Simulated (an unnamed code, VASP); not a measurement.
# One calculation of SnSe, two programs

Contents of INCAR:

```
SYSTEM = SnSe
  ALGO = Normal
  EDIFF = 1E-6
  EDIFFG = -0.005
  ENCUT = 600
  GGA = PE
  IBRION = 2
  ISIF = 3
  ISMEAR = -1
  LASPH = .TRUE.
  LCHARG = .FALSE.
  LREAL = .FALSE.
  LWAVE = .FALSE.
  NELM = 60
  NSW = 100
  PREC = Accurate
  SIGMA = 0.03
```

File KPOINTS:

```
k-points
0
G
  12 12 12
  0 0 0
```

Contents of POSCAR:

```
SnSe
1.0
    3.0546685047      0.0000000000      0.0000000000
    0.0000000000      3.0546685047      0.0000000000
    0.0000000000      0.0000000000      3.0546685047
Sn Se
1 1
Direct
    0.0000000000      0.0000000000      0.0000000000
    0.5000000000      0.5000000000      0.5000000000
```

Input for the unnamed code:

```yaml
crystal:
  lattice:
    - [3.0546685047, 0.0, 0.0]
    - [0.0, 3.0546685047, 0.0]
    - [0.0, 0.0, 3.0546685047]
  atoms:
    - { symbol: Sn, position: [0.0, 0.0, 0.0] }
    - { symbol: Se, position: [0.5, 0.5, 0.5] }
kpoints:
  mp_grid: { grid: [12, 12, 12] }
scf:
  occupations: { method: fermi_dirac, width: 0.03 }
hamiltonian:
  xc: pbe
  pseudopotentials: { kind: paw }
output:
  forces: true
  stress: true
relax:
  f_tol: 0.005
  max_steps: 80
  cell: {}
```

Alike in both runs: task relaxation of cell and atoms; functional PBE; k mesh 12 × 12 × 12; occupations fermi-dirac, width 0.03 eV; no spin polarisation.

```csv
,VASP,unnamed code
version,VASP 6.6.1,unnamed code
potentials or method,"VASP PAW PBE potentials, release 64 (Sn_d, Se)","PAW with the unnamed code's default frozen-core files, scalar-relativistic"
plane-wave cutoff (eV),600,420
valence electrons in the cell,20,30
```

|  | VASP | unnamed code | unnamed code less VASP |
| --- | --- | --- | --- |
| relaxed volume (Å³/atom) | 24.90 | 24.91 | +0.013 |
| relaxed cell length with the largest relative difference (Å) | 3.679 | 3.680 | +0.0007 |
| energy change over the relaxation (meV/atom) | -1930 | -1921 | +8.6 |

The two sets of potentials don't hold the same shells in valence.

Caveats: the volume moved by over 15 % (VASP).

Run times:

|  | unnamed code | VASP |
| --- | --- | --- |
| wall time | 35 s | not given |
| run on | 1 thread | 1 core |
| processor | Arm Neoverse V2 | AMD EPYC 9R45 (Zen 5) |
| launch command | `dft run input.yaml --threads 1 --pin off --max-ram 2048MiB --backend cpu --events-out ev --progress --plain --runs-dir out` | `mpirun -np 1 vasp_std > vasp.out` |

Each time is that of a single run on a shared host, so it is rough. The unnamed code's time covers its whole relaxation, of 11 steps. The unnamed code was a development build. These times show the scale of the cost.
